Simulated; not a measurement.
V3MoSe8 and its competing phases

The calculation used DFT PBE, scalar-relativistic, plane waves, PAW. All cells share a 420 eV cutoff and Γ-centred k meshes spaced at most about 0.3 Å⁻¹ (about 0.25 or finer for metals, 2π included). Spin is collinear in cells that carry moments; the others ran without spin or lost their moments.

Formation energies are uncorrected and refer to the elements' standard structures at the same level.

All energies are static (0 K, no zero-point motion). Weakly bound directions are ill-defined at this level, which has no dispersion term (V3MoSe8 P-3m1, MoSe2 P6_3/mmc, VSe2 P-3m1). No Hubbard U is applied to the 3d shell of V. The reference form of Se is held partly by dispersion forces, which this level lacks. The magnetic state reached may not be the lowest.

The competitors are the elements and 13 reference phases of this chemical system (from databases or known types, among them Mo3Se4, Mo9Se11, MoSe, MoSe2, V2Se9, V3Mo, V3Se4, V5Se4), relaxed at the same level; some compounds that the Crystallography Open Database lists (Mo15Se19) aren't among them, so the margin is a lower bound.

The candidate was reached from: V and Mo ordered on cadmium iodide sites.

```
V Mo Se
1.0
     6.66219    0.00000    0.00000
    -3.33110    5.76963    0.00000
     0.00000    0.00000    7.09207
V Mo Se
3 1 8
Direct
  0.50000 0.50000 0.00000
  0.50000 0.00000 0.00000
  0.00000 0.50000 0.00000
  0.00000 0.00000 0.00000
  0.65943 0.82971 0.22782
  0.66667 0.33333 0.22271
  0.17029 0.82971 0.22782
  0.17029 0.34057 0.22782
  0.82971 0.65943 0.77218
  0.82971 0.17029 0.77218
  0.33333 0.66667 0.77729
  0.34057 0.17029 0.77218
```

The lowest competing mixture at this composition:

| phase | space group | source | share of atoms | ΔE_f (eV/atom) |
| --- | --- | --- | --- | --- |
| MoSe2 | P6_3/mmc (No. 194) | COD | 0.2500 | -0.684 |
| VSe2 | P-3m1 (No. 164) | Materials Project | 0.7500 | -0.700 |

**Question.** What are the hull's energy here, the candidate's formation energy and its margin?

**Answer.** The hull lies at -0.696 eV/atom, the weighted sum of the last column. The candidate has -0.633 eV/atom, which is at least 63 meV/atom above it (62 meV/atom from unrounded values). The candidate matches no cell in the subsets of the Crystallography Open Database and the Materials Project at hand. Whether it is a true minimum wasn't tested by phonons. It carries parallel moments up to 0.4 μB.
